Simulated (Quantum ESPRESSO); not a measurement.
# NaTaO2 (R-3m) in Quantum ESPRESSO: further runs

The runs below take NaTaO2 through phonons, with LDA.

All numbers are computed with Quantum ESPRESSO 7.5; they aren't measurements. Logs are shortened: lines on timing, memory, paths and dates and some standing lists are left out, and cuts for length are marked.

**1. The structure**

Symmetry: R-3m, No. 166, trigonal system. The conventional cell has a = 3.114 Å, b = 3.114 Å, c = 16.960 Å, α = 90.00°, β = 90.00°, γ = 120.00°. Na (site symmetry -3m) is surrounded by 6 O at 2.47 Å. Ta (site symmetry -3m) has 6 O at 2.12 Å as nearest neighbours. Around O (site symmetry 3m) lie 3 Ta at 2.12 Å.

The cell comes from a database or a generator and needn't be the stable form of this composition.

**2. Phonons, LDA**

File pw.in:

```
&CONTROL
  calculation = 'scf'
  prefix = 'pwscf'
  outdir = './tmp'
  pseudo_dir = './pseudo'
  tprnfor = .true.
  tstress = .true.
  disk_io = 'low'
/
&SYSTEM
  ibrav = 0
  celldm(1) = 8
  nat = 4
  ntyp = 3
  ecutwfc = 56
  ecutrho = 448
  nbnd = 25
  occupations = 'smearing'
  smearing = 'fd'
  degauss = 0.00367493
/
&ELECTRONS
  conv_thr = 8d-10
  electron_maxstep = 120
  mixing_beta = 0.5
/
ATOMIC_SPECIES
Na    22.9898 na_lda_v1.5.uspp.F.UPF
Ta   180.9479 ta_lda_v1.uspp.F.UPF
O     15.9990 o_lda_v1.2.uspp.F.UPF
CELL_PARAMETERS alat
  0.3678313044091   0.2123675021988   1.3353680023260
 -0.3678313044091   0.2123675021988   1.3353680023260
  0.0000000000000  -0.4247350067598   1.3353680023260
ATOMIC_POSITIONS crystal
Na     0.5000000000    0.5000000000    0.5000000000
Ta     0.0000000000    0.0000000000    0.0000000000
O      0.2667000000    0.2667000000    0.2667000000
O      0.7333000000    0.7333000000    0.7333000000
K_POINTS automatic
4 4 4 0 0 0
```

File scf2.in:

```
&CONTROL
  calculation = 'scf'
  prefix = 'pwscf'
  outdir = './tmp'
  pseudo_dir = './pseudo'
  tprnfor = .true.
  tstress = .true.
  disk_io = 'low'
/
&SYSTEM
  ibrav = 0
  celldm(1) = 8
  nat = 4
  ntyp = 3
  ecutwfc = 56
  ecutrho = 448
  nbnd = 25
  occupations = 'smearing'
  smearing = 'fd'
  degauss = 0.00367493
/
&ELECTRONS
  conv_thr = 1d-13
  electron_maxstep = 120
  mixing_beta = 0.5
  startingpot = 'file'
  startingwfc = 'file'
/
ATOMIC_SPECIES
Na    22.9898 na_lda_v1.5.uspp.F.UPF
Ta   180.9479 ta_lda_v1.uspp.F.UPF
O     15.9990 o_lda_v1.2.uspp.F.UPF
CELL_PARAMETERS alat
  0.3678313044091   0.2123675021988   1.3353680023260
 -0.3678313044091   0.2123675021988   1.3353680023260
  0.0000000000000  -0.4247350067598   1.3353680023260
ATOMIC_POSITIONS crystal
Na     0.5000000000    0.5000000000    0.5000000000
Ta     0.0000000000    0.0000000000    0.0000000000
O      0.2667000000    0.2667000000    0.2667000000
O      0.7333000000    0.7333000000    0.7333000000
K_POINTS automatic
4 4 4 0 0 0
```

File ph.in:

```
phonons of NaTaO2
&INPUTPH
  prefix = 'pwscf'
  outdir = './tmp'
  tr2_ph = 1d-18
  fildyn = 'dyn'
  niter_ph = 90
  alpha_mix(1) = 0.4
/
0.0000000000 0.0000000000 0.0000000000
```

File dynmat.in:

```
&INPUT
  fildyn = 'dyn'
  asr = 'crystal'
  filout = 'dynmat.disp'
  fileig = 'dynmat.eig'
/
```

Potentials or basis: GBRV 1.5 LDA.

Launch:

```console
$ OMP_NUM_THREADS=1 mpirun -n 4 pw.x -nk 2 -in pw.in > pw.out
$ OMP_NUM_THREADS=1 mpirun -n 4 pw.x -nk 2 -in scf2.in > scf2.out
$ OMP_NUM_THREADS=1 mpirun -n 4 ph.x -nk 2 -in ph.in > ph.out
$ OMP_NUM_THREADS=1 mpirun -n 1 dynmat.x -in dynmat.in > dynmat.out
```

pw.out:

```text
This program is part of the open-source Quantum ESPRESSO suite
     for quantum simulation of materials; please cite
[... 6 lines left out ...]
     using ibrav=0 with symmetry is DISCOURAGED, use correct ibrav instead

     K-points division:     npool     =       2
     Subspace diagonalization in iterative solution of the eigenvalue problem:
     a serial algorithm will be used

     --------------------
     sticks:   dense  smooth     PW     G-vecs:    dense   smooth      PW
     Min        1129     568    177                25640     9046    1592
     Max        1130     569    178                25641     9047    1593
     Sum        2259    1137    355                51281    18093    3185

     Using Slab Decomposition

     bravais-lattice index     =            0
     lattice parameter (alat)  =       8.0000  a.u.
     unit-cell volume          =     320.4490 (a.u.)^3
     number of atoms/cell      =            4
     number of atomic types    =            3
     number of electrons       =        34.00
     number of Kohn-Sham states=           25
     kinetic-energy cutoff     =      56.0000  Ry
     charge density cutoff     =     448.0000  Ry
     scf convergence threshold =      8.0E-10
     mixing beta               =       0.5000
     number of iterations used =            8  plain     mixing
     Exchange-correlation= SLA  PZ   NOGX NOGC
                           (   1   1   0   0   0   0   0)

     celldm(1)=   8.000000  celldm(2)=   0.000000  celldm(3)=   0.000000
     celldm(4)=   0.000000  celldm(5)=   0.000000  celldm(6)=   0.000000

     crystal axes: (cart. coord. in units of alat)
               a(1) = (   0.367831   0.212368   1.335368 )
               a(2) = (  -0.367831   0.212368   1.335368 )
               a(3) = (   0.000000  -0.424735   1.335368 )

     reciprocal axes: (cart. coord. in units 2 pi/alat)
               b(1) = (  1.359319  0.784803  0.249619 )
               b(2) = ( -1.359319  0.784803  0.249619 )
               b(3) = (  0.000000 -1.569606  0.249619 )

     PseudoPot. # 1 for Na read from file:
     na_lda_v1.5.uspp.F.UPF
     Pseudo is Ultrasoft, Zval =  9.0
     Generated by new atomic code, or converted to UPF format
     Using radial grid of  819 points,  5 beta functions with:
                l(1) =   0
                l(2) =   0
                l(3) =   1
                l(4) =   1
                l(5) =   2
     Q(r) pseudized with  8 coefficients,  rinner =    1.250   1.250   1.250
                                                       1.250   1.250

     PseudoPot. # 2 for Ta read from file:
     ta_lda_v1.uspp.F.UPF
     Pseudo is Ultrasoft + core correction, Zval = 13.0
     Generated by new atomic code, or converted to UPF format
     Using radial grid of  921 points,  7 beta functions with:
                l(1) =   0
                l(2) =   0
                l(3) =   1
                l(4) =   1
                l(5) =   2
                l(6) =   2
                l(7) =   3
     Q(r) pseudized with  6 coefficients,  rinner =    1.300   1.300   1.300
                                                       1.300   1.300   1.300
                                                       1.300

     PseudoPot. # 3 for O  read from file:
     o_lda_v1.2.uspp.F.UPF
     Pseudo is Ultrasoft + core correction, Zval =  6.0
     Generated by new atomic code, or converted to UPF format
     Using radial grid of  737 points,  5 beta functions with:
                l(1) =   0
                l(2) =   0
                l(3) =   1
                l(4) =   1
                l(5) =   2
     Q(r) pseudized with  8 coefficients,  rinner =    0.900   0.900   0.900
                                                       0.900   0.900

     atomic species   valence    mass     pseudopotential
     Na                9.00    22.98980     Na( 1.00)
     Ta               13.00   180.94790     Ta( 1.00)
     O                 6.00    15.99900     O ( 1.00)

     12 Sym. Ops., with inversion, found

   Cartesian axes

     site n.     atom                  positions (alat units)
         1        Na     tau(   1) = (   0.0000000  -0.0000000   2.0030520  )
         2        Ta     tau(   2) = (   0.0000000   0.0000000   0.0000000  )
         3        O      tau(   3) = (   0.0000000  -0.0000000   1.0684279  )
         4        O      tau(   4) = (   0.0000000  -0.0000000   2.9376761  )

     number of k points=    13  Fermi-Dirac smearing, width (Ry)=  0.0037
                       cart. coord. in units 2pi/alat
        k(    1) = (   0.0000000   0.0000000   0.0000000), wk =   0.0312500
        k(    2) = (   0.0000000  -0.3924015   0.0624048), wk =   0.1875000
        k(    3) = (   0.0000000   0.7848031  -0.1248095), wk =   0.0937500
        k(    4) = (  -0.3398297  -0.1962008   0.1248095), wk =   0.1875000
        k(    5) = (  -0.3398297   0.9810038  -0.0624048), wk =   0.3750000
        k(    6) = (  -0.3398297   0.5886023   0.0000000), wk =   0.1875000
        k(    7) = (   0.6796594   0.3924015  -0.2496191), wk =   0.0937500
        k(    8) = (  -0.0000000   0.0000000   0.1872143), wk =   0.0625000
        k(    9) = (  -0.0000000   1.1772046   0.0000000), wk =   0.1875000
        k(   10) = (  -0.0000000   0.7848031   0.0624048), wk =   0.1875000
        k(   11) = (   1.0194891   0.5886023  -0.1872143), wk =   0.1875000
        k(   12) = (   1.0194891   0.1962008  -0.1248095), wk =   0.1875000
        k(   13) = (   0.0000000   0.0000000  -0.3744286), wk =   0.0312500

     Dense  grid:    51281 G-vectors     FFT dimensions: (  75,  75,  75)

     Smooth grid:    18093 G-vectors     FFT dimensions: (  54,  54,  54)

     Initial potential from superposition of free atoms

     starting charge      33.9936, renormalised to      34.0000

     negative rho (up, down):  9.245E-02 0.000E+00
     Starting wfcs are   26 randomized atomic wfcs

     Self-consistent Calculation

     iteration #  1     ecut=    56.00 Ry     beta= 0.50
     Davidson diagonalization with overlap
     ethr =  1.00E-02,  avg # of iterations =  4.6

     negative rho (up, down):  9.466E-02 0.000E+00

     total energy              =    -301.57901852 Ry
     estimated scf accuracy    <       0.82951420 Ry

     iteration #  2     ecut=    56.00 Ry     beta= 0.50
     Davidson diagonalization with overlap
     ethr =  2.44E-03,  avg # of iterations =  2.1

     negative rho (up, down):  9.554E-02 0.000E+00

     total energy              =    -301.79470473 Ry
     estimated scf accuracy    <       0.63800004 Ry

     iteration #  3     ecut=    56.00 Ry     beta= 0.50
     Davidson diagonalization with overlap
     ethr =  1.88E-03,  avg # of iterations =  2.0

     negative rho (up, down):  9.612E-02 0.000E+00

     total energy              =    -301.90631829 Ry
     estimated scf accuracy    <       0.01411997 Ry

     iteration #  4     ecut=    56.00 Ry     beta= 0.50
     Davidson diagonalization with overlap
     ethr =  4.15E-05,  avg # of iterations =  4.7

     negative rho (up, down):  9.723E-02 0.000E+00

     total energy              =    -301.90795463 Ry
     estimated scf accuracy    <       0.00243756 Ry

     iteration #  5     ecut=    56.00 Ry     beta= 0.50
     Davidson diagonalization with overlap
     ethr =  7.17E-06,  avg # of iterations =  2.4

     negative rho (up, down):  9.719E-02 0.000E+00

     total energy              =    -301.90809748 Ry
     estimated scf accuracy    <       0.00012295 Ry

     iteration #  6     ecut=    56.00 Ry     beta= 0.50
     Davidson diagonalization with overlap
     ethr =  3.62E-07,  avg # of iterations =  3.3

     negative rho (up, down):  9.728E-02 0.000E+00

     total energy              =    -301.90812210 Ry
     estimated scf accuracy    <       0.00000951 Ry

     iteration #  7     ecut=    56.00 Ry     beta= 0.50
     Davidson diagonalization with overlap
     ethr =  2.80E-08,  avg # of iterations =  1.6

     negative rho (up, down):  9.729E-02 0.000E+00

     total energy              =    -301.90812312 Ry
     estimated scf accuracy    <       0.00000044 Ry

     iteration #  8     ecut=    56.00 Ry     beta= 0.50
     Davidson diagonalization with overlap
     ethr =  1.29E-09,  avg # of iterations =  2.2

     negative rho (up, down):  9.729E-02 0.000E+00

     total energy              =    -301.90812319 Ry
     estimated scf accuracy    <       0.00000002 Ry

     iteration #  9     ecut=    56.00 Ry     beta= 0.50
     Davidson diagonalization with overlap
     ethr =  5.65E-11,  avg # of iterations =  2.0

     negative rho (up, down):  9.729E-02 0.000E+00

     total energy              =    -301.90812319 Ry
     estimated scf accuracy    <          7.3E-09 Ry

     iteration # 10     ecut=    56.00 Ry     beta= 0.50
     Davidson diagonalization with overlap
     ethr =  2.14E-11,  avg # of iterations =  2.0

     negative rho (up, down):  9.729E-02 0.000E+00

     End of self-consistent calculation

          k = 0.0000 0.0000 0.0000 (  2227 PWs)   bands (ev):

   -56.2464 -39.8790 -22.8179 -22.6173 -22.6173 -12.4199 -12.3306 -12.3306
    -8.3819  -6.7762   4.0104   5.4359   5.4359   7.5239   8.0424   8.0424
    12.6536  13.1332  13.1332  14.0270  17.4142  17.5301  17.5301  18.2803
    23.8340

          k = 0.0000-0.3924 0.0624 (  2264 PWs)   bands (ev):

   -56.2269 -39.8709 -22.9903 -22.7321 -22.6926 -12.4287 -12.3921 -12.3499
    -7.7050  -7.0881   4.7065   5.4052   5.8241   5.9133   7.4883   7.8286
    12.4743  14.3478  14.3892  14.4929  16.9879  17.8948  18.7874  20.2910
    22.7303

          k = 0.0000 0.7848-0.1248 (  2276 PWs)   bands (ev):

   -56.2074 -39.8627 -23.3371 -22.7667 -22.6449 -12.5230 -12.3692 -12.3627
    -7.6635  -6.7325   3.9475   5.8655   5.9692   6.0798   7.1644   7.4606
    11.9275  14.9665  15.6733  17.0742  18.0523  18.4250  18.7454  19.3719
    22.3543

          k =-0.3398-0.1962 0.1248 (  2251 PWs)   bands (ev):

   -56.2269 -39.8709 -22.9903 -22.7321 -22.6926 -12.4284 -12.3926 -12.3498
    -7.6704  -7.1265   4.9025   5.1865   5.8343   5.9533   7.4746   7.7961
    12.3876  14.2951  14.3353  14.9879  16.3692  17.9042  19.2775  20.3225
    22.7371

          k =-0.3398 0.9810-0.0624 (  2276 PWs)   bands (ev):

   -56.2074 -39.8627 -23.1994 -22.9163 -22.6459 -12.4829 -12.4072 -12.3617
    -7.3217  -7.0845   4.7614   5.2712   5.9284   6.3399   6.5728   7.4192
    13.1865  13.4150  15.1646  16.6105  17.7049  18.7864  19.8111  20.9420
    21.5823

          k =-0.3398 0.5886 0.0000 (  2287 PWs)   bands (ev):

   -56.2074 -39.8627 -23.1993 -22.9163 -22.6459 -12.4834 -12.4075 -12.3619
    -7.3195  -7.0859   4.7392   5.3852   5.9213   6.3867   6.4506   7.3453
    13.3299  13.5177  15.0508  16.8239  17.9804  18.6008  18.9714  21.3405
    21.6082

          k = 0.6797 0.3924-0.2496 (  2266 PWs)   bands (ev):

   -56.2074 -39.8627 -23.3373 -22.7667 -22.6452 -12.5185 -12.3689 -12.3602
    -7.6984  -6.6998   3.7703   5.8680   6.0327   6.2207   7.3246   7.4530
    11.6059  15.0560  15.6715  16.6161  17.6422  18.4544  19.3090  20.0755
    21.5867

          k =-0.0000 0.0000 0.1872 (  2230 PWs)   bands (ev):

   -56.2464 -39.8790 -22.8176 -22.6173 -22.6173 -12.4298 -12.3306 -12.3306
    -8.3194  -6.8412   4.2543   5.4465   5.4465   7.0280   8.0208   8.0208
    13.1442  13.1442  13.2653  14.0391  16.5450  17.5507  17.5507  18.5698
    24.6351

          k =-0.0000 1.1772 0.0000 (  2264 PWs)   bands (ev):

   -56.2269 -39.8709 -22.9904 -22.7319 -22.6926 -12.4273 -12.3961 -12.3499
    -7.6807  -7.1079   4.6015   5.3955   5.8294   6.1613   7.4790   7.7201
    12.3222  14.2578  14.3549  14.4437  17.3260  17.9144  18.2435  21.3439
    23.1634

          k =-0.0000 0.7848 0.0624 (  2268 PWs)   bands (ev):

   -56.2074 -39.8627 -23.3372 -22.7667 -22.6451 -12.5207 -12.3691 -12.3615
    -7.6812  -6.7158   3.8551   5.8668   5.9796   6.1821   7.2355   7.4568
    11.7673  15.0114  15.6724  16.7353  18.0876  18.4396  18.6911  20.0554
    21.7536

          k = 1.0195 0.5886-0.1872 (  2261 PWs)   bands (ev):

   -56.2269 -39.8709 -22.9904 -22.7319 -22.6926 -12.4269 -12.3967 -12.3498
    -7.6429  -7.1495   4.7311   5.2566   5.8397   6.2023   7.4651   7.6682
    12.2566  14.1832  14.3424  14.8670  16.5949  17.9238  18.7443  22.0229
    22.4919

          k = 1.0195 0.1962-0.1248 (  2274 PWs)   bands (ev):

   -56.2074 -39.8627 -23.1995 -22.9163 -22.6459 -12.4823 -12.4069 -12.3615
    -7.3239  -7.0831   4.7976   5.1545   5.9329   6.3148   6.6687   7.4908
    13.0711  13.2860  15.2939  16.4097  17.6316  18.8793  20.5287  20.8180
    21.5031

          k = 0.0000 0.0000-0.3744 (  2240 PWs)   bands (ev):

   -56.2464 -39.8791 -22.8172 -22.6173 -22.6173 -12.4396 -12.3306 -12.3306
    -8.2514  -6.9116   4.5856   5.4573   5.4573   6.4837   7.9991   7.9991
    13.1551  13.1551  13.6760  14.7749  15.2844  17.5714  17.5714  18.7012
    26.0649

     the Fermi energy is    13.2532 ev

!    total energy              =    -301.90812319 Ry
     estimated scf accuracy    <          4.1E-10 Ry
     smearing contrib. (-TS)   =      -0.00225565 Ry
     internal energy E=F+TS    =    -301.90586754 Ry

     The total energy is F=E-TS. E is the sum of the following terms:
     one-electron contribution =    -106.50031777 Ry
     hartree contribution      =      69.79928911 Ry
     xc contribution           =     -70.56292360 Ry
     ewald contribution        =    -194.64191527 Ry

     convergence has been achieved in  10 iterations

     negative rho (up, down):  9.729E-02 0.000E+00

     Forces acting on atoms (cartesian axes, Ry/au):

     atom    1 type  1   force =    -0.00000000    0.00000000   -0.00000000
     atom    2 type  2   force =     0.00000000   -0.00000000   -0.00000000
     atom    3 type  3   force =     0.00000000    0.00000000   -0.03438456
     atom    4 type  3   force =    -0.00000000    0.00000000    0.03438456

     Total force =     0.048627     Total SCF correction =     0.000067

     Computing stress (Cartesian axis) and pressure

     negative rho (up, down):  9.729E-02 0.000E+00
          total   stress  (Ry/bohr**3)                   (kbar)     P=      -55.64
  -0.00047669   0.00000000   0.00000000          -70.12        0.00        0.00
   0.00000000  -0.00047669  -0.00000000            0.00      -70.12       -0.00
   0.00000000  -0.00000000  -0.00018128            0.00       -0.00      -26.67

=------------------------------------------------------------------------------=
   JOB DONE.
=------------------------------------------------------------------------------=
```

Wall time 7.9 min (4 MPI ranks of Arm Neoverse V2, shared host); peak memory 0.64 GiB.

Results:

```
Free energy                   : -4107.6693 eV
Pressure                      : -5.6 GPa
Largest force                 : 0.884 eV/Å
Band gap on the k mesh        : none (metal or under the smearing width)
Highest phonon frequency at Γ : 407 cm⁻¹
Most unstable mode            : 73i cm⁻¹
```

Forces in eV/Å, atoms in the order of the input:
```
Na   0.000  0.000  0.000
Ta   0.000  0.000  0.000
O    0.000  0.000 -0.884
O    0.000  0.000  0.884
```

Stress tensor (GPa, compression positive):
```
-7.01  0.00  0.00
 0.00 -7.01  0.00
 0.00  0.00 -2.67
```

Levels at points of the mesh, in eV from the Fermi level:
| k point | band 15 | band 16 | band 17 | band 18 | band 19 | band 20 |
| --- | --- | --- | --- | --- | --- | --- |
| (0.00, 0.00, 0.00) | -5.21 | -5.21 | -0.60 | -0.12 | -0.12 | 0.77 |
| (0.00, 0.00, -0.50) | -6.09 | -5.79 | -1.33 | 1.71 | 2.42 | 3.82 |
| (0.00, -0.50, -0.50) | -5.93 | -5.80 | -1.65 | 1.80 | 2.42 | 3.36 |
| (-0.50, -0.50, -0.50) | -5.25 | -5.25 | -0.10 | -0.10 | 0.42 | 1.52 |

Phonon frequencies in cm⁻¹ (negative: imaginary):
| q point | frequencies |
| --- | --- |
| (0.000, 0.000, 0.000) | -73 -8 -8 -8 124 124 204 255 255 391 407 407 |

Optical modes at Γ, degenerate ones joined:
```tsv
cm⁻¹	components	symmetry	active in
73i	1	A2u	IR
125	2	Eu	IR
204	1	A2u	IR
255	2	Eg	Raman
391	1	A1g	Raman
407	2	Eu	IR
```

Caveat: the k mesh is coarse (spacing up to 0.59 Å⁻¹), so the values aren't converged; the atoms weren't relaxed first, which shifts the frequencies; the mesh is thin for the phonons of a metal; some modes are imaginary; the cell is more than 3 GPa from zero pressure, which shifts response properties. The run has no spin-orbit coupling, so splittings on Ta are missing.

(Part 1 of 2 ends here.)
